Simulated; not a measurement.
Method: DFT PBE, scalar-relativistic, plane waves, PAW. All cells share a 420 eV cutoff and Γ-centred k meshes spaced about 0.3 Å⁻¹ or finer (0.25 for metals, 2π included). No spin polarisation.

Temperature and zero-point effects are left out.

Two relaxed structures of SiSn2B2N2:

1.

```
CELL_PARAMETERS angstrom
2.99427 0.00000 0.00000
-1.49713 2.59311 0.00000
0.00000 0.00000 11.42953
ATOMIC_POSITIONS crystal
Si 0.00000 0.00000 0.50000
Sn 0.33333 0.66667 0.23084
Sn 0.66667 0.33333 0.76916
B 0.33333 0.66667 0.00654
B 0.66667 0.33333 0.99346
N 0.33333 0.66667 0.41847
N 0.66667 0.33333 0.58152
```

2.

```
CELL_PARAMETERS angstrom
6.05947 -1.71620 0.00000
6.05947 1.71620 0.00000
-1.83514 0.00000 6.46072
ATOMIC_POSITIONS crystal
Si 0.00000 0.00000 0.00000
Sn 0.55716 0.55716 0.71509
Sn 0.44284 0.44284 0.28491
B 0.74862 0.74862 0.78216
B 0.25138 0.25138 0.21784
N 0.14236 0.14236 0.14316
N 0.85764 0.85764 0.85684
```

Problem. Which form is favoured at zero pressure, and by what margin per atom?

Solution. Cell 1 is lower, by 159 meV/atom. Cell 1 has space group P-3m1 (No. 164), 12.7 Å³/atom and no gap on its mesh; cell 2 has space group C2/m (No. 12), 19.2 Å³/atom and no gap. Counting B, Si or Sn atoms around N (for each partner element, those within 1.25 times its shortest distance or 1.15 times the sum of covalent radii, where it is the nearest in units of that sum or under 1.3; a plus sign parts groups by distance over the sum of covalent radii), cell 1 has N 4 and cell 2 has N 1+1. Cell 1 holds B–B nets (shortest 1.74 Å); in cell 2 the shortest B–B distance is 3.38 Å. The denser one is the lower, and pressure would at first widen the difference. Even the lower one lies +0.18 eV/atom against the reference forms of the elements (uncorrected), so neither is stable at this level. Both come from trial cells of a structure search, whose lowest cell (Pm, 17.4 Å³/atom) lies 52 meV/atom below the lower of the two.

Cells relaxed within their symmetry can be saddle points. Some candidate types were left out of the draw beforehand, so a known form may be missing.

Timing: 3 of the runs behind this (PBE cell relaxation; inputs of 7 atoms) needed 3.3 to 23 min of wall time each, on one thread of Intel Xeon at 2.5 GHz (Skylake/Cascade Lake). Launch command: `dft run input.yaml --threads 1 --pin off --max-ram 2560MiB --backend cpu --events-out ev --progress --plain --runs-dir out`. The hosts were shared, so the times are rough. The program was a development build.
